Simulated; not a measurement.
The calculation used DFT PBE, scalar-relativistic, plane waves, PAW. Settings: cutoff 420 eV, Γ-centred meshes spaced at most about 0.3 Å⁻¹, and about 0.25 Å⁻¹ or finer for metals (2π included), Gaussian smearing. No spin polarisation.

Each guess is relaxed in cell and atoms at zero pressure, on a coarse mesh first where it starts far from rest and then on a converged one. The steps can't lower the symmetry of the start, but it can rise. Energies are static (0 K, no zero-point motion).

Two unrelaxed guesses for BeB:

Guess 1.

Space group Pm-3m (No. 221). a = 2.584 Å, b = 2.584 Å, c = 2.584 Å, α = 90.00°, β = 90.00°, γ = 90.00°
| atom | site | symmetry | x | y | z |
| --- | --- | --- | --- | --- | --- |
| Be | 1a | m-3m | 0.0000 | 0.0000 | 0.0000 |
| B | 1b | m-3m | 0.5000 | 0.5000 | 0.5000 |

Guess 2.

Space group P-6m2 (No. 187). a = 2.387 Å, b = 2.387 Å, c = 9.453 Å, α = 90.00°, β = 90.00°, γ = 120.00°
```csv
atom,site,symmetry,x,y,z
Be,2g,3m.,0.0000,0.0000,0.6667
Be,1a,-6m2,0.0000,0.0000,0.0000
B,2h,3m.,0.3333,0.6667,0.8333
B,1f,-6m2,0.6667,0.3333,0.5000
```

Question: Which guess leads to the lower structure, and by how much?

Answer: Guess 2 ends lower, by 62 meV/atom. Guess 1: Pm-3m at 8.6 Å³/atom → Pm-3m (caesium chloride type) at 6.9 Å³/atom; Guess 2: P-6m2 at 7.8 Å³/atom → P-6m2 at 7.1 Å³/atom. Counting B atoms around Be (those within 1.25 times the shortest such distance or 1.15 times the sum of covalent radii), the end of guess 1 has Be 8 and the end of guess 2 has Be 6. End of guess 1. Conventional cell: a = 2.397 Å. Be has 8 B at 2.08 Å and 6 Be at 2.40 Å; around B lie 8 Be at 2.08 Å and 6 B at 2.40 Å. End of guess 2. Conventional cell: a = 2.274 Å, c = 9.469 Å. Be on a site of symmetry 3m is surrounded by 6 B at 2.05–2.06 Å and 6 Be at 2.27 Å; Be on a site of symmetry -6m2 is surrounded by 6 B at 2.05 Å and 6 Be at 2.27 Å; B on a site of symmetry 3m is surrounded by 6 Be at 2.05–2.06 Å and 6 B at 2.27 Å; 1 more site not described.

Cells without such a test can be saddle points. Shaken at random and relaxed again, the end of guess 2 falls into a cell with space group P-6m2 (No. 187), 0.47 eV/atom lower and the lowest form computed, so it is a saddle point or a shallow minimum. Even the lowest of the cells shown lies +0.64 eV/atom against the elements. Some candidate types were left out of the draw beforehand, so a known form may be missing.
